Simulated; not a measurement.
# SrPb3 (AuCu3 type): equation of state

An exercise on one series of results from a longer session: the logs are not shown, and one member is left open.

Method: DFT PBE, scalar-relativistic, plane waves, PAW.

## The structure to begin with

It takes space group Pm-3m (No. 221, cubic). The conventional cell has a = 5.055 Å, b = 5.055 Å, c = 5.055 Å, α = 90.00°, β = 90.00°, γ = 90.00°. Around Sr (site symmetry m-3m) lie 12 Pb at 3.57 Å. Around Pb (site symmetry 4/mmm) lie 4 Sr at 3.57 Å and 8 Pb at 3.57 Å.

As a file:

```
CELL_PARAMETERS angstrom
5.05458 0.00000 0.00000
0.00000 5.05458 0.00000
0.00000 0.00000 5.05458
ATOMIC_POSITIONS crystal
Sr 0.00000 0.00000 0.00000
Pb 0.00000 0.50000 0.50000
Pb 0.50000 0.50000 0.00000
Pb 0.50000 0.00000 0.50000
```

This cell comes from an earlier session at PBE: 32.285 Å³/atom at -0.02 GPa, on a 8×8×8 mesh.

Volume factors to run: 0.980, 1.020, 0.960, 1.040, 1.070, 1.100, 0.945.

Set-up of the first run:

File input.yaml:

```yaml
crystal:
  lattice:
    - [5.0206512889, 0.0, 0.0]
    - [0.0, 5.0206512889, 0.0]
    - [0.0, 0.0, 5.0206512889]
  atoms:
    - { symbol: Sr, position: [0.0, 0.0, 0.0] }
    - { symbol: Pb, position: [0.0, 0.5, 0.5] }
    - { symbol: Pb, position: [0.5, 0.5, 0.0] }
    - { symbol: Pb, position: [0.5, 0.0, 0.5] }
basis:
  ecutwfc: 420
  ecutrho_ratio: 4
kpoints:
  mp_grid: { grid: [8, 8, 8] }
hamiltonian:
  xc: pbe
scf:
  occupations: { method: gaussian, width: 0.05 }
output:
  forces: true
  stress: true
  eigenvalues: true
```

On the command line:

```sh
$ dft run input.yaml --threads 2 --pin off --max-ram 2662MiB --backend cpu --events-out ev --progress --plain --runs-dir out
```

Steps of the session up to this table: At 0.980 of the relaxed volume; Volume × 1.020; Volume × 0.960; Volume × 1.040; Scaling the volume by 1.070; At 1.100 of the relaxed volume; Scaling the volume by 0.945.

One of the session's tables, all rows but one given; the rest of the session is left out.

It belongs to the step «The fit». 

```
volume (Å³/atom)  energy (meV/atom)  pressure (GPa)
          30.509              11.60            2.18
          30.993               5.98            1.52
          31.639               1.44            0.72
          32.285               0.00           -0.02
          32.930                  ?               ?
          33.576               5.44           -1.29
          34.544              15.74           -2.07
          35.513              30.30           -2.72
```

**Question.** Estimate the row for volume (Å³/atom) = 32.930.

Worked estimate for «energy (meV/atom)». A straight line through the neighbours (32.285, 0.00) and (33.576, 5.44) gives 0.00 + (5.44 − 0.00) × (32.930 − 32.285) / (33.576 − 32.285) = 2.72; a parabola fitted to 4 rows on both sides gives 1.48.

**Answer.** energy (meV/atom): 1.41; pressure (GPa): -0.69. In «energy (meV/atom)» the line misses by +1.31 and the parabola by +0.07.

Cost: 8 of the runs behind this (PBE single point; inputs of 4 atoms) needed 2 to 16 s of wall time each (median 2.1 s), on 2 threads of Intel Xeon 6975P-C (Granite Rapids). The hosts were shared with other jobs. The program was a development build.
